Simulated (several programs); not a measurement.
# Cs3Bi (BiF3 type) from semi-empirical methods to plane-wave DFT

Cs3Bi built on the BiF3 prototype, relaxed with r2SCAN in the unnamed code, was computed with several methods. The symmetry is Fm-3m (No. 225, cubic); a = 9.360 Å in the conventional setting, 51.26 Å³ an atom. Around Cs lie 4 Cs at 4.05 Å and 4 Bi at 4.05 Å; around Cs lie 8 Cs at 4.05 Å; around Bi lie 8 Cs at 4.05 Å. Computed, not measured; no magnetism was allowed, and whether the structure is a known phase isn't checked.

```cif
data_structure
_symmetry_space_group_name_H-M 'P 1'
_symmetry_Int_Tables_number 1
_cell_length_a 6.6188
_cell_length_b 6.6188
_cell_length_c 6.6188
_cell_angle_alpha 60.000
_cell_angle_beta 60.000
_cell_angle_gamma 60.000
_cell_volume 205.04
loop_
_atom_site_label
_atom_site_type_symbol
_atom_site_fract_x
_atom_site_fract_y
_atom_site_fract_z
_atom_site_occupancy
Cs1 Cs 0.25000 0.25000 0.25000 1
Cs2 Cs 0.75000 0.75000 0.75000 1
Cs3 Cs 0.50000 0.50000 0.50000 1
Bi1 Bi 0.00000 0.00000 0.00000 1
```

Gaps and times are for a single point on this cell; volume and bulk modulus come from each method's own relaxation or energy curve at fixed shape. Times are rough, from shared hosts (Arm Neoverse V1; Intel Xeon 6975P-C), and each method has its own mesh and cell size. A dagger marks a closed or tiny gap in a crystal that DFT finds insulating: a failure of the method or a wrong SCF state. PM6 (MOPAC), PM7 (MOPAC), GFN2-xTB (tblite) treat a cluster of cells at its zone centre, which samples few k points: where these miss a band edge, the gap comes out too large for that reason alone. Gaps from k meshes are read at a limited set of points (mesh, symmetry points, PBE's band edges), so each method's own least gap may be somewhat smaller. xTB and the PM methods were fitted mostly to molecules, and can miss a solid's gap by electronvolts. Minimal bases can be far off for gaps. Times of the plane-wave ladder aren't listed, since it ran on unlike processors and cards. GLLB-SC's gap includes the derivative discontinuity. G0W0 is at finite bands, cutoff and mesh. d marks a direct gap, i an indirect one (no mark: not told apart), a dash a value that wasn't computed or didn't pass its checks.

```csv
method,kind,gap (eV),own volume (Å³/atom),bulk modulus (GPa),atoms computed,processor time
PBEsol,semilocal,–,48.36,–,4,–
PM6 (MOPAC),semi-empirical,3.28,–,–,cluster,–
GFN2-xTB (tblite),tight binding,0.00†,–,–,cluster,–
light PBE (260 eV and a coarse mesh),light plane-wave,0.25 i,–,–,4,1.6 s
PM7 (MOPAC),semi-empirical,1.78,–,–,cluster,–
LDA,semilocal,0.13 i,44.81,–,4,–
PBE,semilocal,0.33 i,53.70,8,4,–
r2SCAN,semilocal,0.81 i,51.26,10,4,–
PBE/SZV (CP2K),small basis,overlap 0.11†,–,–,4,–
PBE+SOC,semilocal,overlap 0.03,–,–,4,–
PBE/DZVP (CP2K),small basis,0.35 i,54.59,9,4,–
GLLB-SC (GPAW),model potential,1.82,–,–,4,–
LC-ωPBE,hybrid,4.61 i,–,–,4,–
PBE/single zeta (GPAW),small basis,0.33 i,–,–,4,–
PBE0,hybrid,1.36 i,–,–,4,–
HSE06,hybrid,0.80 i,52.17,–,4,–
DDH-PBE0,hybrid,0.78 i,–,–,4,–
G0W0@r2SCAN (140 eV screening cutoff),many-body,1.03,–,–,4,–
G0W0@HSE06 (140 eV screening cutoff),many-body,1.05,–,–,4,–
G0W0@PBE (210 eV screening cutoff),many-body,0.79,–,–,4,–
```

Against HSE06 (0.80 eV) and with closed or daggered gaps left aside, the nearest gap at the points sampled is that of r2SCAN (+0.01 eV) and the farthest that of LC-ωPBE (+3.81 eV). HSE06 is only a yardstick of convenience, and nearness to it can be luck.

Volumes against r2SCAN's: PBEsol -5.7 %, LDA -12.6 %, PBE +4.8 %, PBE/DZVP (CP2K) +6.5 %, HSE06 +1.8 %.

Runs without a result: GFN1-xTB (tblite) (single point).

Only the rows marked +SOC include spin-orbit coupling.
